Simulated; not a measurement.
**ThGe2 (AlB2 type): equation of state and elastic constants**

One table from this session's results is given with a row withheld; the runs are named, their logs left out.

Computed with an electronic-structure code (DFT PBEsol, scalar-relativistic, plane waves, PAW, unless a step's input says otherwise).

**The structure to begin with**

The structure is hexagonal, space group P6/mmm (No. 191). The conventional cell has a = 4.376 Å, b = 4.376 Å, c = 3.999 Å, α = 90.00°, β = 90.00°, γ = 120.00°. Th (site symmetry 6/mmm) has 12 Ge at 3.22 Å as nearest neighbours. Ge (site symmetry -6m2) has 3 Ge at 2.53 Å as nearest neighbours.

As a file:

```
CELL_PARAMETERS angstrom
4.37578 0.00000 0.00000
-2.18789 3.78954 0.00000
0.00000 0.00000 3.99948
ATOMIC_POSITIONS crystal
Th 0.00000 0.00000 0.00000
Ge 0.33333 0.66667 0.50000
Ge 0.66667 0.33333 0.50000
```

An earlier run at PBEsol left this cell at 22.107 Å³/atom and 0.04 GPa (8×8×8 mesh).

Volume factors to run: 0.980, 1.020, 0.960, 1.040.

Set-up of the first run:

input.yaml

```yaml
crystal:
  lattice:
    - [4.3464115987, 0.0, 0.0]
    - [-2.1732057993, 3.7641028598, 0.0]
    - [0.0, 0.0, 3.9726387477]
  atoms:
    - { symbol: Th, position: [0.0, 0.0, 0.0] }
    - { symbol: Ge, position: [0.3333333333, 0.6666666667, 0.5] }
    - { symbol: Ge, position: [0.6666666667, 0.3333333333, 0.5] }
basis:
  ecutwfc: 420
  ecutrho_ratio: 4
kpoints:
  mp_grid: { grid: [8, 8, 8] }
hamiltonian:
  xc: pbesol
scf:
  occupations: { method: gaussian, width: 0.05 }
output:
  forces: true
  stress: true
  eigenvalues: true
relax:
  f_tol: 0.01
  max_steps: 40
  cell: { stress_tol: 0.1, fix: [volume] }
```

Among the steps run: Scaling the volume by 0.980; Scaling the volume by 1.020; Volume × 0.960; Scaling the volume by 1.040.

One table of the session follows, with a row left open; its other results are not shown here.

It belongs to the step «The fit». 

```
volume (Å³/atom)  energy (meV/atom)  pressure (GPa)
          21.222              11.72            4.28
          21.665               2.94            2.06
          22.107               0.00            0.04
          22.549                  ?               ?
          22.991               9.62           -3.46
```

**Question.** Estimate the row for volume (Å³/atom) = 22.549.

Worked estimate for «energy (meV/atom)». A straight line through the neighbours (22.107, 0.00) and (22.991, 9.62) gives 0.00 + (9.62 − 0.00) × (22.549 − 22.107) / (22.991 − 22.107) = 4.81; a parabola fitted to 3 rows on both sides gives 2.23.

The run gave: energy (meV/atom): 2.38; pressure (GPa): -1.80. In «energy (meV/atom)» the line misses by +2.43 and the parabola by -0.15.

Wall time of the runs with 3 atoms in the input, where recorded: PBEsol fixed-volume relaxation (4 runs), 4.9 to 7 s each on 4 threads of Arm Neoverse N1; PBEsol single point, 10 s on 4 threads of Arm Neoverse N1; PBEsol elastic-constant run, 64 s on 4 threads (processor not recorded). The times give a sense of scale, and aren't a controlled comparison. Some hosts were shared with other jobs. The program was a development build.
